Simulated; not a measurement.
The cell is CsH in the wurtzite structure (it has left that coordination); cell and atoms were relaxed with r2SCAN. Space group P6_3/mmc (No. 194), hexagonal; conventional cell a = 5.339 Å, c = 6.352 Å, 39.21 Å³ an atom. Around Cs lie 5 H at 3.08–3.18 Å; around H lie 5 Cs at 3.08–3.18 Å. The cell started from the wurtzite prototype, but the relaxation took it to the higher symmetry P6_3/mmc (No. 194), so the name no longer describes it.

3 runs of the program on this cell differ in the functional (and in the settings that go with it). Levels are in eV from each run's valence top; v1 is the last filled band, c1 the first empty one.

Run A, mean stress -1.0 GPa (compression positive):

| point | v2 | v1 | c1 | c2 |
| --- | --- | --- | --- | --- |
| Γ | -1.44 | -0.82 | 3.91 | 4.26 |
| M | -0.62 | -0.47 | 2.70 | 3.66 |
| K | -0.46 | -0.46 | 2.94 | 3.36 |

Run B, mean stress +0.1 GPa (compression positive):

| point | v2 | v1 | c1 | c2 |
| --- | --- | --- | --- | --- |
| Γ | -1.30 | -0.78 | 4.15 | 4.48 |
| M | -0.57 | -0.44 | 3.03 | 3.96 |
| K | -0.43 | -0.43 | 3.27 | 3.66 |

Run C, mean stress 0.0 GPa (compression positive):

| point | v2 | v1 | c1 | c2 |
| --- | --- | --- | --- | --- |
| Γ | -1.24 | -0.78 | 4.34 | 4.90 |
| M | -0.55 | -0.44 | 3.23 | 4.27 |
| K | -0.42 | -0.42 | 3.45 | 3.97 |

**Question.** Match the runs to LDA, PBE, r2SCAN.

**Answer.** A is LDA, B is PBE, C is r2SCAN. In order of the gap: LDA 2.65, PBE 2.96, r2SCAN 3.20 eV.

Simulation only: spin-unpolarised, and no claim that this is the phase found in nature.

The runs are scalar-relativistic, without spin-orbit coupling.

Wall time of the runs with 4 atoms in the input: LDA single point, 2.3 s; PBE band structure, 4.8 s; r2SCAN single point, 5.6 s; r2SCAN relaxation, 17 s; PBE relaxation, 29 s. They ran on 2 threads (processor not recorded). This isn't a like-for-like benchmark. The program was a development build.
